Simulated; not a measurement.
Structure search for Mg3Te2O

Level of theory: DFT PBE, scalar-relativistic, plane waves, PAW. All cells share a 420 eV cutoff and Γ-centred k meshes spaced at most about 0.3 Å⁻¹ (2π included). No spin polarisation.

Formation energies are uncorrected and refer to the elements' standard structures at the same level (O₂ as a molecule).

These are static total energies at zero pressure. Larger cells and other orderings weren't all tried, so the list isn't exhaustive. Weakly bound directions are ill-defined at this level, which has no dispersion term (P-62m), and this can change margins and order among such cells. These runs have no spin–orbit coupling, which can matter for Te. Kohn–Sham gaps at this level usually fall short of measured ones. The missing spin–orbit coupling can work the other way here. The reference form of Te is held partly by dispersion forces, which this level lacks.

Invented guesses were relaxed alike, and ends that match in structure were merged. ΔE counts from the first row. Coordination counts O or Te atoms around Mg (for each partner element, those within 1.25 times its shortest distance or 1.15 times the sum of covalent radii, where it is the nearest in units of that sum or under 1.3; a plus sign parts groups by distance over the sum of covalent radii; a slash parts the counts of unlike sites). The ends were matched against large subsets of the Crystallography Open Database and the Materials Project, so a missing match doesn't prove that a structure is unreported.

```
#                                              reached from  type and space group  atoms  Å³/atom  coordination  ΔE (meV/atom)  gap on mesh (eV)  in databases
1  a cell proposed by chemical analogy, changed on relaxing         Cmcm (No. 63)     12     22.9      Mg 5/2+4              0              1.67      no match
2                       a cell proposed by chemical analogy         Imm2 (No. 44)      6     24.5          Mg 4            136              0.51      no match
3                                               random cell       P-62m (No. 189)      6     48.6          Mg 3            301              1.54      no match
```

The lowest: Space group Cmcm (No. 63), orthorhombic, a = 13.206 Å, b = 6.738 Å, c = 6.168 Å. Around Mg on a site of symmetry m lie 1 O at 1.98 Å, 2 Te at 2.84–2.89 Å and 2 Te at 3.13 Å; Mg on a site of symmetry 2/m has 2 O at 2.00 Å and 4 Te at 3.06 Å; Te has 2 Mg at 2.84–2.89 Å and 4 Mg at 3.06–3.13 Å; O has 4 Mg at 1.98–2.00 Å. Its energy over the elements is −1.409 eV/atom. It lies below the elements, which doesn't yet make it stable against other compounds or structures. An observed structure of this formula, if there is one, may be missing.

Space group Cmcm (No. 63). a = 13.206 Å, b = 6.738 Å, c = 6.168 Å, α = 90.00°, β = 90.00°, γ = 90.00°
```
atom  site  symmetry       x       y       z
  Mg    8g       ..m  0.6330  0.1744  0.7500
  Mg    4a     2/m..  0.0000  0.0000  0.5000
  Te    8g       ..m  0.8477  0.7452  0.2500
   O    4c       m2m  0.0000  0.8106  0.7500
```

The second: Space group Imm2 (No. 44), orthorhombic, a = 4.203 Å, b = 13.114 Å, c = 5.335 Å. Around Mg on a site of symmetry m lie 1 O at 1.98 Å and 3 Te at 2.76–2.87 Å; around Mg on a site of symmetry mm2 lie 2 O at 2.24 Å and 2 Te at 2.79 Å; Te is surrounded by 4 Mg at 2.76–2.87 Å; O has 2 Mg at 1.98 Å and 2 Mg at 2.24 Å. Counting O or Te atoms around Mg, the first has Mg 5/2+4 and the second has Mg 4. Cells relaxed within their symmetry can be saddle points.

```
CELL_PARAMETERS angstrom
-2.10139 6.55688 2.66734
2.10139 -6.55688 2.66734
2.10139 6.55688 -2.66734
ATOMIC_POSITIONS crystal
Mg 0.31202 0.18030 0.13172
Mg 0.04858 0.18030 0.86828
Mg 0.85282 0.35282 0.50000
Te 0.66949 0.00887 0.66061
Te 0.34826 0.00887 0.33939
O 0.99883 0.99883 0.00000
```

Some types were kept out of the candidates beforehand, so the set may lack a known form.
